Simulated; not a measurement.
## What a trial cell of Si₃B relaxes into

All numbers below come from an electronic-structure code, DFT PBE, scalar-relativistic, plane waves, PAW. Cutoff 420 eV, Gaussian smearing, Γ-centred meshes. Cell and atoms relax first on a coarse mesh, the cell is then made exact in the group found at 0.06 to 0.08 Å, and last on a converged mesh; the steps can't lower the symmetry of their start. No spin polarisation.

The guess for Si₃B was proposed by analogy with related compounds (R-3m, No. 166). Its size is a guess.

```cif
data_structure
_symmetry_space_group_name_H-M 'P 1'
_symmetry_Int_Tables_number 1
_cell_length_a 11.8135
_cell_length_b 11.8135
_cell_length_c 11.8135
_cell_angle_alpha 17.332
_cell_angle_beta 17.332
_cell_angle_gamma 17.332
_cell_volume 127.68
loop_
_atom_site_label
_atom_site_type_symbol
_atom_site_fract_x
_atom_site_fract_y
_atom_site_fract_z
_atom_site_occupancy
Si1 Si 0.28125 0.28125 0.28125 1
Si2 Si 0.78125 0.78125 0.78125 1
Si3 Si 0.46875 0.46875 0.46875 1
Si4 Si 0.21875 0.21875 0.21875 1
Si5 Si 0.53125 0.53125 0.53125 1
Si6 Si 0.71875 0.71875 0.71875 1
B1 B 0.96875 0.96875 0.96875 1
B2 B 0.03125 0.03125 0.03125 1
```

Energies over the elements count from the elements' standard structures at the same level, with no fitted energy shifts.

Question: What does it relax into?

Answer: The symmetry stays R-3m (No. 166). The volume per atom grows by 3.7 %, from 16.0 to 16.6 Å³. The shortest distance goes from 2.18 Å (Si–B, B–B and Si–Si) to 1.68 Å (B–B). Conventional cell: a = 3.545 Å, c = 36.491 Å. Around Si on its first site lie 3 B at 2.14 Å and 1 Si at 2.38 Å; Si on its second site is surrounded by 4 Si at 2.30–2.38 Å; around Si on its third site lie 4 Si at 2.30–2.35 Å; around B lie 1 B at 1.68 Å and 3 Si at 2.14 Å.

```
CELL_PARAMETERS angstrom
1.77264 1.02343 12.16382
-1.77264 1.02343 12.16382
0.00000 -2.04687 12.16382
ATOMIC_POSITIONS crystal
Si 0.29289 0.29289 0.29289
Si 0.77239 0.77239 0.77239
Si 0.46785 0.46785 0.46785
Si 0.22761 0.22761 0.22761
Si 0.53215 0.53215 0.53215
Si 0.70711 0.70711 0.70711
B 0.97693 0.97693 0.97693
B 0.02307 0.02307 0.02307
```

Question: How does it come out in energy, and is it a metal?

Answer:

- Energy over the elements: +0.30 eV/atom
- Gap on the 12×12×12 mesh of the 8-atom cell: 0 eV (a metal)

The separate elements lie lower, so it is unstable against them.

The last run used Gaussian smearing of 0.10 eV. A structure relaxed within its symmetry needn't be a true minimum. Another cell of the same search, in Pmmn, lies 136 meV/atom lower, so this cell isn't the stable form at this level.

Cost: 3 of the runs behind this (PBE cell relaxation; inputs of 8 atoms) took 26 s to 2.4 min of wall time each, on one thread of Arm Neoverse V2. Launch command: `dft run input.yaml --threads 1 --pin off --max-ram 2560MiB --backend cpu --events-out ev --progress --plain --runs-dir out`. The hosts were shared with other jobs. The program was a development build.
